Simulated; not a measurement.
# Relaxing nickel (simple cubic)

These are results of DFT, r2SCAN, plane waves (500 eV) with PAW, scalar-relativistic, not measurements. The PAW files were generated under PBE, with cores re-solved for the functional.

k-point mesh 14×14×14, Fermi-Dirac smearing 0.05 eV, starting moments 0.80 μB. Cell and atoms relax.

Starting structure:

```
Ni
1.0
     2.27759    0.00000    0.00000
     0.00000    2.27759    0.00000
     0.00000    0.00000    2.27759
Ni
1
Direct
  0.00000 0.00000 0.00000
```

**Question.** The pressure at the start is 6.2 GPa. By how much does the volume change?

**Answer.** From 11.81 to 12.25 Å³ per atom, 3.7 %. The final cell has a = 2.305 Å.

**Question.** How much energy does the relaxation gain?

**Answer.** 8.3 meV per atom.

Path of the relaxation (the plane waves are chosen anew near the end, which can shift the energy a little):

| step | E − E(final) (meV/atom) | V (Å³/atom) | P (GPa) | max force (eV/Å) |
| --- | --- | --- | --- | --- |
| 0 | 8.27 | 11.815 | 6.20 | 0.000 |
| 1 | 2.66 | 12.017 | 3.19 | 0.000 |
| 2 | 0.70 | 12.239 | 0.15 | 0.000 |
| 3 | 0.71 | 12.251 | 0.00 | 0.000 |
| 4 | 0.00 | 12.251 | 0.05 | 0.000 |

**Question.** Which magnetic state does it end in?

**Answer.** ferromagnetic, net 0.87 μB per atom; moments 0.90 μB.

The r2SCAN relaxation behind this took 65 s of wall time on one thread of Intel Xeon Platinum 8259CL (Skylake/Cascade Lake). Command: `dft run input.yaml --threads 1 --pin off --max-ram 3584MiB --backend cpu --events-out ev --progress --plain --runs-dir out`. The host was shared, and the program was a development build.
